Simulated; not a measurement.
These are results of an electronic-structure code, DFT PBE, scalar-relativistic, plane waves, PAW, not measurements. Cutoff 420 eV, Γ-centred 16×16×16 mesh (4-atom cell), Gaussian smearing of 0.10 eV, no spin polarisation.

Energies over the elements count from the elements' standard structures at the same level, with no fitted energy shifts.

Task: Propose a candidate for an orthorhombic metal with formula TiB, with a formation energy near −0.84 eV/atom and about 11 Å³ per atom, in a cell of 4 atoms.

Result: TiB, space group Cmcm (No. 63). Around Ti lie 6 B at 2.36–2.37 Å, 1 B at 2.53 Å and 6 Ti at 2.88 Å; B has 2 B at 1.82 Å, 6 Ti at 2.36–2.37 Å and 1 Ti at 2.53 Å.

```cif
data_structure
_symmetry_space_group_name_H-M 'Cmcm'
_symmetry_Int_Tables_number 63
_cell_length_a 3.2844
_cell_length_b 8.4880
_cell_length_c 3.0536
_cell_angle_alpha 90.000
_cell_angle_beta 90.000
_cell_angle_gamma 90.000
_cell_volume 85.13
loop_
_atom_site_label
_atom_site_type_symbol
_atom_site_symmetry_multiplicity
_atom_site_Wyckoff_symbol
_atom_site_fract_x
_atom_site_fract_y
_atom_site_fract_z
_atom_site_occupancy
Ti1 Ti 4 c 0.00000 0.14378 0.25000 1
B1 B 4 c 0.00000 0.44179 0.25000 1
```

* Volume per atom: 10.64 Å³
* Density: 4.58 g/cm³
* Formation energy: −0.84 eV/atom
* Gap on the 16×16×16 mesh of the 4-atom cell: 0 eV (a metal)

The structure comes from a generated guess, relaxed at this level; another structure or a mixture of phases may lie lower. The answer needn't be unique; the calculation gave this one.

A structure relaxed within its symmetry needn't be a true minimum.

Wall time of the runs with 4 atoms in the input, where recorded: PBE single point (2 runs), 12 to 34 s each; PBE cell relaxation (2 runs), 1.9 to 7.6 min each. They ran on one thread of Intel Xeon at 2.5 GHz (Skylake/Cascade Lake). Launch command: `dft run input.yaml --threads 1 --pin off --max-ram 2560MiB --backend cpu --events-out ev --progress --plain --runs-dir out`. This isn't a like-for-like benchmark. The hosts were shared with other jobs. The program was a development build.
